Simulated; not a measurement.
Li₂O in the antifluorite structure was put through the program (plane waves). The cell was relaxed with r2SCAN and then strained (xy shear, engineering strain (angle) +4.0 %), with the atoms relaxed again with r2SCAN; k points keep the names of the unstrained zone.

The cell:
```
O Li
1.0
     0.04573    2.28637    2.28637
     2.28637    0.04573    2.28637
     2.33210    2.33210    0.00000
O Li
1 2
Direct
  0.00000 0.00000 0.00000
  0.24962 0.24962 0.25038
  0.75038 0.75038 0.74962
```

Output, abridged:
```
scf.n_extra_bands = 4 over 6 filled bands (N_el = 12.0): the run solves 10 bands
Functional definition: HSE06
Crystal: 3 atoms, lattice volume = 23.894 Å³
Basis set: ecut = 420 eV, 479 PW (Γ)
Bands: 10, of which v1, the nominal top of the filled ones, is band 6 counted from 1 (5 counted from 0)
Symmetry: 8 space group operations
Space group: Immm (ITA 71)
k-points: 46 of 216
Exchange kernel: α = 0.2500, screened, ω = 0.2079 Å⁻¹, Wigner–Seitz truncation, v(0) = 1042.9553 eV·Å³, q-mesh 6×6×6
preconditioner: auto → none  [insulator: Δε(μ)=6.638 eV  ℏωp=21.5 eV]
hybrid outer 1: dexx = +3.340e-3 eV, tail = 5.22e-6 eV
hybrid outer 2: dexx = +3.439e-8 eV, tail = 2.94e-9 eV, Δε = 1.52e-3 eV, ΔF = 3.00e-4 eV/Å
Free energy (F): -979.820900 eV
Fermi energy:    1.968484 eV
--- Per-component energies (eV) ---
  E_band       = -199.210380
  E_kinetic    = 224.530719
  E_local      = -561.750340
  E_nonlocal   = -19.136886
  E_hartree    = 186.394119
  E_xc         = -78.933243
  E_vxc        = -100.115045
  E_exx        = -42.749278
  E_paw        = -176.575061
  E_vpaw       = -30.030401
  E_ewald      = -511.576809
  E_core_change = -0.026660
--- Forces (eV/Å), atoms counted from 1 ---
  atom   1  O       0.00000      0.00000      0.00000
  atom   2  Li      0.00000      0.00000      0.00675
  atom   3  Li      0.00000      0.00000    -0.00675
--- Stress (GPa, compression-positive) ---
       -0.161555      -2.483735       0.000000
       -2.483735      -0.161555       0.000000
        0.000000       0.000000      -0.255125
  P = ⅓ Tr σ = -0.1927 GPa (-1.927 kbar)
--- Band table (eV; the first three rows and the last of 46) ---
  k-point 0: bands = [-43.4825, -43.1180, -15.0421, 1.8848, 1.9218, 1.9685, 9.0631, 15.5246, 16.0011, 16.4224]
  k-point 1: bands = [-43.4542, -43.1387, -14.9876, 0.9972, 1.7923, 1.8384, 9.8210, 15.7379, 16.2877, 16.7413]
  k-point 2: bands = [-43.3799, -43.1978, -14.8702, -0.4695, 1.5753, 1.5961, 11.4894, 15.2753, 16.3622, 16.6866]
  k-point 45: bands = [-43.3370, -43.2178, -14.7416, 0.1396, 0.2571, 0.5556, 8.5728, 17.6663, 18.2589, 19.3009]
```

bands.tsv, columns around the gap (it counts bands from 0):
```tsv
# k_distance	band_1	band_2	band_3	band_4	band_5	band_6	band_7	band_8	band_9
# fermi_ev = 1.968484
# [0, 0, 0] at k_distance = 0.000000
# [0.5, 0, 0.5] at k_distance = 1.374878
# [0.625, 0.25, 0.625] at k_distance = 1.860825
# [0.375, 0.375, 0.75] at k_distance = 2.713827
# [0.5, 0.5, 0.5] at k_distance = 3.549797
# [0.5, 0.25, 0.75] at k_distance = 4.521691
# [0.5, 0.5, 0] at k_distance = 6.565047
# levels_relative_to = fermi_ev
0.000	-45.086	-17.011	-0.084	-0.047	0.000	7.095	13.556	14.033	14.454
1.375	-45.186	-16.707	-1.851	-1.567	-1.542	6.611	15.935	15.981	17.395
1.861	-45.222	-16.701	-2.230	-1.730	-1.237	8.285	13.895	15.610	16.886
2.714	-45.223	-16.712	-2.290	-1.718	-1.121	8.255	13.858	15.965	16.803
3.550	-45.253	-16.775	-3.072	-0.494	-0.485	11.212	11.964	14.140	14.423
4.522	-45.246	-16.694	-2.000	-1.696	-1.691	8.926	12.577	16.618	16.622
6.565	-45.186	-16.710	-1.829	-1.711	-1.413	6.604	15.698	16.290	17.332
```
In order the rows are Γ, X, U, K, L, W, X.

Question: Reconstruct the input.

Answer:
```yaml
crystal:
  # lattice and atoms as above
kpoints:
  mp_grid: { grid: [6, 6, 6] }
  band_path:
    path:
      - [0.0, 0.0, 0.0]
      - [0.5, 0.0, 0.5]
      - [0.625, 0.25, 0.625]
      - [0.375, 0.375, 0.75]
      - [0.5, 0.5, 0.5]
      - [0.5, 0.25, 0.75]
      - [0.5, 0.5, 0.0]
    npoints: 1
hamiltonian:
  xc: hse06
scf:
  occupations: { method: fixed }
  n_extra_bands: 4
output:
  forces: true
  stress: true
  eigenvalues: true
```
A single point prints forces and stress when the output block asks for them. The exchange loop and the term E_exx show exact exchange. This is the file that was run; thresholds and some counts can't be read off the log exactly.

Command: `dft run input.yaml --threads 2 --pin off --max-ram 2211MiB --backend cpu --events-out ev --progress --plain --runs-dir out`.

Calculated for a static, non-magnetic cell.

The stress of a hybrid is loosely converged in these runs.

The meshes of the hybrids are coarse, so their gaps aren't converged to the digits shown.

Timing: the HSE06 single point behind this (3 atoms in its input) took 24 s on 2 threads (processor not recorded). The program was a development build.
